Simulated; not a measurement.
Two states of LuCrF₆

```
CELL_PARAMETERS angstrom
3.42708 2.04981 2.26693
-3.40191 2.01718 2.25710
-0.01567 -4.04696 2.24404
ATOMIC_POSITIONS crystal
Lu 0.49895 0.50636 0.49641
F 0.25974 0.87061 0.25456
F 0.26849 0.27287 0.88789
F 0.89816 0.27032 0.27362
F 0.76105 0.11482 0.73486
F 0.11798 0.75572 0.75241
F 0.74701 0.71925 0.12051
Cr 0.99877 0.00002 0.02358
```

Method: r2SCAN; PAW, plane waves to 500 eV, 4×4×4 (shifted by 0, 0.5, 0.5 steps) mesh, fermi-dirac occupations (width 0.1 eV), atoms fixed.

State A: Cr8 up (collinear spin). State B: no moments (no spin polarisation).

Task: Compare the two self-consistent states.

Result: State A is lower by 331.5 meV an atom at zero smearing; in free energy at this smearing B lies +312.0 meV an atom from A.

| state | free energy (meV/atom) | largest moment in a small sphere (μB) | net moment (μB/cell) | gap on mesh (eV) | pressure (GPa) | largest force (eV/Å) |
| --- | --- | --- | --- | --- | --- | --- |
| A | 0.0 | 2.10 | 3.00 | 2.10 | 10.9 | 7.00 |
| B | 312.0 | 0.00 | 0.00 | metal | 8.6 | 6.31 |

Origin: a cell with some sites substituted, so it need not be a known compound. Caveats: an odd or shifted mesh can miss the band edges, so this level's true gap may be smaller; atoms or cell far from equilibrium; odd electron count without spin polarisation, so a magnetic state may lie lower; the Fermi level lies in a narrow band between gaps, which spin or distortion may split; the k mesh is coarse if the cell is a metal.

Time and hardware: of two timed runs behind this (inputs of 8 atoms), the shorter took 21 s of wall time and the longer 39 s, on one thread (processor not recorded). The program was a development build.
